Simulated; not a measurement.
One structure, 3 elements: Nb3Si, Nb3Sn, Nb3Pb

Plane-wave DFT with scalar-relativistic PAW potentials, cutoff 420 eV, Γ-centred meshes chosen by cell and gap, Gaussian smearing with energies taken to zero width. Every cell was relaxed (cell and atoms) in a run of its own, within the symmetry of its start. Functional: PBE.

All members share space group Fm-3m and the same sites; only the element on one set of sites changes (Si, Sn, Pb). Members needn't be the stable form of their composition. Energies over the elements, where given, are against the elements' standard states in the same functional (H₂, N₂, O₂ and halogens uncorrected, Hg as a solid). The first member:

Space group Fm-3m (No. 225). a = 6.450 Å, b = 6.450 Å, c = 6.450 Å, α = 90.00°, β = 90.00°, γ = 90.00°
```csv
atom,site,symmetry,x,y,z
Nb,4b,m-3m,0.5000,0.0000,0.0000
Nb,8c,-43m,0.2500,0.7500,0.7500
Si,4a,m-3m,0.0000,0.0000,0.0000
```

Task: How do size, gap and binding change down the group?

Result:
| compound | V (Å³/atom) | a (Å) | energy over elements (eV/atom) |
| --- | --- | --- | --- |
| Nb3Si | 16.77 | 6.450 | -0.154 |
| Nb3Sn | 18.88 | 6.709 | 0.010 |
| Nb3Pb | 19.49 | 6.781 | 0.298 |

Over the series the volume grows at each step down the group; all are metallic on the mesh; binding against the elements weakens.

Spin-orbit coupling is left out, which matters for the bands of heavy elements. For Tl, Pb and Bi spin-orbit coupling shifts energies too.

Cost: 7 timed runs behind this took 1.4 to 44 s of wall time each (median 5.2 s), on one thread of AMD EPYC 9B45 (Zen 5) or Arm Neoverse V1 (where recorded). Launch command of the longest: `dft run input.yaml --threads 1 --pin off --max-ram 2560MiB --backend cpu --events-out ev --progress --plain --runs-dir out`. Some hosts were shared with other jobs. The program was a development build.
